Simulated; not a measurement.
An input:

```yaml
crystal:
  lattice:
    - [-1.232120674, 1.232120674, 1.232120674]
    - [1.232120674, -1.232120674, 1.232120674]
    - [1.232120674, 1.232120674, -1.232120674]
  atoms:
    - { symbol: C, position: [0.0, 0.0, 0.0] }
hamiltonian:
  xc: blyp
  pseudopotentials:
    kind: paw
    paw:
      C: "pseudopotentials/C.paw"
basis:
  ecutwfc: 420
  fft_grid_basis: typed
kpoints:
  mp_grid: { grid: [29, 29, 29], shift: [0, 0, 0] }
magnetization:
  spin_polarized: false
scf:
  occupations: { method: fermi_dirac, width: 0.1 }
output:
  write_density: true
  write_potential: true
  elf: true
  volumetric_format: npy
```

Terminal output

```
Engine: dft, aarch64-unknown-linux-gnu
Pseudopotentials: kind: paw
Pseudopotential: C, paw, valence charge 4, recommended cutoff 420 eV (normal) 
Functional definition: BLYP
  parameter beta = 0.0042
  parameter a = 0.04918
  parameter b = 0.132
  parameter c = 0.2533
  parameter d = 0.349
  exchange = b88_x(beta = beta)
  correlation = lyp_c(a = a, b = b, c = c, d = d)
Crystal: 1 atoms, lattice volume = 7.482 Å³
Basis set: ecut = 420 eV, 141 PW (Γ), exchange–correlation on 30×30×30 points (8 copies of the dense FFT grid, shifted against one another)
Bands: 6, of which v1, the nominal top of the filled ones, is band 2 counted from 1 (1 counted from 0)
Symmetry: 48 space group operations
Space group: Im-3m (ITA 229), of the structure as read, at distance tolerance 2.0e-5 Å
k-points: 680 of 24389
Non-local potential: C, projectors of the file, l = 0: 2, l = 1: 2, l = 2: 1
PAW form: soft (Blöchl's): semilocal exchange-correlation on the pseudo side does not see the compensation charge
PAW frozen core: C, regenerated for the run's functional, and the local potential with it (the file was generated under x = pbe(κ = 0.804, μ = 0.2195149727645171), c = pbe(β = 0.06672455060314922))
PAW one-centre angular grid: C, 110 points (default); XC on 64 Gauss nodes
Initial density: superposition of atomic densities (neutral atoms: chi_scale 0, normalization atom), corrected by the library's trained network
Initial wavefunctions: pseudopotential atomic-orbital guess
Functional: x = b88, c = lyp
SCF iter   1: F=—  HF=-247.188302 eV  |F-HF|=—  |Δ(HF+E_count)|=         —  Δρ=1.91e-2  dr2=1.80e-2  ethr=1.77e-3  ⟨swp⟩=5.0  Hψ=31326  notcnv=0
SCF iter   2: F=—  HF=-247.181749 eV  |F-HF|=—  |Δ(HF+E_count)|=   6.55e-3  Δρ=5.97e-3  dr2=1.79e-3  ethr=4.51e-4  ⟨swp⟩=1.9  Hψ=10678  notcnv=0  defer=1
SCF iter   3: F=—  HF=-247.181105 eV  |F-HF|=—  |Δ(HF+E_count)|=   6.45e-4  Δρ=5.00e-4  dr2=9.74e-6  ethr=4.47e-5  ⟨swp⟩=2.1  Hψ=5345  notcnv=0  defer=1
SCF iter   4: F=—  HF=-247.181114 eV  |F-HF|=—  |Δ(HF+E_count)|=   9.55e-6  Δρ=1.77e-4  dr2=1.52e-6  ethr=2.44e-7  ⟨swp⟩=2.0  Hψ=5389  notcnv=0  defer=1
iter 5 did not close the SCF: its close was put off for the readings that it lacked (scf_convergence_deferred on its scf_iter line)
SCF iter   5: F=-247.181113 eV  HF=-247.181113 eV  |F-HF|=3.42e-8  |Δ(HF+E_count)|=   6.25e-7  Δρ=3.58e-5  dr2=6.22e-8  ethr=3.80e-8  ⟨swp⟩=2.0  Hψ=5283  notcnv=0  defer=1
SCF iter   6: F=-247.181113 eV  HF=-247.181113 eV  |F-HF|=2.32e-10  |Δ(HF+E_count)|=   2.59e-8  Δρ=2.97e-6  dr2=4.24e-10  ethr=1.55e-9  ⟨swp⟩=1.4  Hψ=12440  notcnv=0
the search or the solves at the SCF's close seem to have found levels that the self-consistency loop had missed (the run counts 1). By its estimate they hold under 1e-12 electrons; where the run keeps them, the occupations were computed again with them
SCF 1 converged in 6 iterations: F = -247.181113 eV  dr2 = 4.24e-10
SCF converged after 6 iterations
Free energy (F): -247.181113 eV
Harris-Foulkes:  -247.181113 eV  (|F-HF|=2.32e-10)
Internal energy: -247.167025 eV  (E = F + TS)
E sigma→0 (E₀):  -247.174069 eV
Entropy (-TS):   -0.014089 eV (-14.089 meV/atom)
Fermi energy:    10.029902 eV
--- Per-component energies (eV) ---
  E_band       = 13.413307
  E_kinetic    = 78.103849
  E_local      = -46.880128  (includes V_loc(G=0)·N_el)
  E_nonlocal   = 29.446711
  E_hartree    = 6.280642
  E_xc         = -44.919787
  E_vxc        = -55.276706  (∫ρ·V_xc dr)
  E_paw        = -99.074841  (= ΣΔE_a)
  E_vpaw       = -4.541796  (= ΣTr[D̂ρ^β])
  E_aug_tail   = 0.000002  (compensation charges beyond the density's cutoff)
  E_ewald      = -170.125127
  E_core_change = 0.001654  (= ΣΔE_core)
  E_smearing   = -0.014089  (= −TS)
  E_closure    = 0.000000  (closes the sum)
  Σ components = -247.181113   (vs F -247.181113, Δ=0.00e0)
--- Band table (eV; the first three rows and the last of 680) ---
  k-point 0: bands = ["-7.8719", "17.8690", "17.8690", "17.8690", "41.7277", "41.7277"]
  k-point 1: bands = ["-7.8229", "17.7535", "17.8064", "17.8575", "41.3710", "41.4209"]
  k-point 2: bands = ["-7.6761", "17.4088", "17.6249", "17.8232", "40.3745", "40.5150"]
  k-point 679: bands = ["8.3085", "8.7622", "8.7622", "9.6047", "22.6636", "22.7802"]
```

Run time: the run behind this took 2 s of wall time on 2 threads of Arm Neoverse V1. The host was shared, so the time is rough. The program was a development build.
